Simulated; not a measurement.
Level of theory: DFT PBE, scalar-relativistic, plane waves, PAW. Each cell gets a short relaxation within its symmetry: 420 eV, a coarse mesh through Γ, smearing of 0.2 eV, at most 16 steps to 0.08 eV/Å and 0.8 GPa. No spin polarisation. Energies are free energies per atom, good to about 0.1 eV/atom between metallic cells, end volumes are rough, and groups of ends are read at 0.1 Å.

Two unrelaxed guesses for K2In2Ag3:

A.

```
CELL_PARAMETERS angstrom
6.57122 0.00000 0.00000
-3.28561 5.69084 0.00000
0.00000 0.00000 6.10121
ATOMIC_POSITIONS crystal
K 0.33333 0.66667 0.48120
K 0.00000 0.00000 0.37019
In 0.66667 0.33333 0.34984
In 0.66667 0.33333 0.02952
Ag 0.51750 0.48250 0.18980
Ag 0.51750 0.03500 0.18980
Ag 0.96500 0.48250 0.18980
```

B.

```
CELL_PARAMETERS angstrom
5.52741 0.00000 0.00000
0.00000 5.52741 0.00000
0.00000 0.00000 6.95877
ATOMIC_POSITIONS crystal
K 0.00000 0.50000 0.00000
K 0.50000 0.00000 0.00000
In 0.50000 0.50000 0.34209
In 0.50000 0.50000 0.65791
Ag 0.00000 0.00000 0.50000
Ag 0.50000 0.50000 0.00000
Ag 0.00000 0.00000 0.00000
```

Problem. Which is lower as given, and which after relaxing?

Solution. As given, B is lower by 4.23 eV/atom. Relaxed, A is lower by 0.57 eV/atom, so the order turns round. A goes from P3m1 at 32.6 Å³/atom to P-6m2 at 36.7 Å³/atom and gains 5.31 eV/atom. B goes from P4/mmm at 30.4 Å³/atom to P4/mmm at 44.4 Å³/atom and gains 0.51 eV/atom. The closest pair in A goes from In–In at 1.95 Å to Ag–Ag at 2.78 Å. The closest pair in B goes from In–In at 2.20 Å to In–Ag at 2.61 Å. At the end: counting all near atoms (those within 1.25 times the shortest distance at each site; a plus sign parts nearer from farther groups; a slash parts the counts of unlike sites), A has K 6+6, In 5, Ag 4+2 and B has K 4, In 2, Ag 4/2+4/2+8.

Of two of the runs behind this (PBE cell relaxation; inputs of 7 atoms), the shorter took 53 s of wall time and the longer 2.6 min, on one thread of Arm Neoverse V1. Launch command: `dft run input.yaml --threads 1 --pin off --max-ram 2560MiB --backend cpu --events-out ev --progress --plain --runs-dir out`. The hosts were shared, so the times are rough. The program was a development build.
